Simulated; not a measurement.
Computed with DFT PBE, scalar-relativistic, plane waves, PAW. Settings: cutoff 420 eV, Γ-centred meshes spaced at most about 0.3 Å⁻¹, and about 0.25 Å⁻¹ or finer for metals (2π included), Gaussian smearing. No spin polarisation.

Each guess is relaxed in cell and atoms at zero pressure, on a coarse mesh first where it starts far from rest and then on a converged one. The steps can't lower the symmetry of the start, but it can rise. Energies are static (0 K, no zero-point motion).

Two unrelaxed guesses for Ta3AlN4:

A.

Space group Cmmm (No. 65). a = 6.715 Å, b = 9.496 Å, c = 3.357 Å, α = 90.00°, β = 90.00°, γ = 90.00°
```json
{"atom": "Ta", "site": "2a", "symmetry": "mmm", "x": "0.0000", "y": "0.0000", "z": "0.0000"}
{"atom": "Ta", "site": "4f", "symmetry": "..2/m", "x": "0.2500", "y": "0.2500", "z": "0.5000"}
{"atom": "Al", "site": "2b", "symmetry": "mmm", "x": "0.5000", "y": "0.0000", "z": "0.0000"}
{"atom": "N", "site": "4i", "symmetry": "m2m", "x": "0.5000", "y": "0.2500", "z": "0.0000"}
{"atom": "N", "site": "4h", "symmetry": "2mm", "x": "0.2500", "y": "0.0000", "z": "0.5000"}
```

B.

Space group Pm-3m (No. 221). a = 4.748 Å, b = 4.748 Å, c = 4.748 Å, α = 90.00°, β = 90.00°, γ = 90.00°
```csv
atom,site,symmetry,x,y,z
Ta,3d,4/mm.m,0.0000,0.0000,0.5000
Al,1b,m-3m,0.5000,0.5000,0.5000
N,3c,4/mm.m,0.5000,0.5000,0.0000
N,1a,m-3m,0.0000,0.0000,0.0000
```

Task: Where do they end, and which end is lower?

Result: A ends lower, by 163 meV/atom. A: Cmmm at 13.4 Å³/atom → Cmmm at 10.3 Å³/atom; B: Pm-3m at 13.4 Å³/atom → Pm-3m at 10.5 Å³/atom. Counting N atoms around Al and Ta (those within 1.25 times the shortest such distance or 1.15 times the sum of covalent radii), the end of A and the end of B both have Ta 6, Al 6. End of A. Conventional cell: a = 6.341 Å, b = 8.688 Å, c = 2.978 Å. Ta on a site of symmetry mmm is surrounded by 6 N at 2.32–2.33 Å, 10 Ta at 2.98–3.07 Å and 2 Al at 3.17 Å; Al is surrounded by 6 N at 2.03 Å, 2 Al at 2.98 Å and 10 Ta at 3.07–3.17 Å; N on a site of symmetry m2m has 1 Al at 2.03 Å, 4 Ta at 2.18 Å and 1 Ta at 2.32 Å; 2 more sites not described. End of B. Conventional cell: a = 4.380 Å. Ta has 6 N at 2.19 Å, 4 Al at 3.10 Å and 8 Ta at 3.10 Å; Al is surrounded by 6 N at 2.19 Å and 12 Ta at 3.10 Å; N on a site of symmetry 4/mmm has 2 Al at 2.19 Å and 4 Ta at 2.19 Å; 1 more site not described.

Ends held by symmetry can be saddle points. Neither end is the lowest form computed: that has Ta and Al ordered on tungsten carbide sites, space group P-6m2 (No. 187) and lies 86 meV/atom below the better end. Spin–orbit coupling, which can matter for Ta, is left out. Some structure types and database cells were kept out of the candidates from the start, so a known form may be missing.
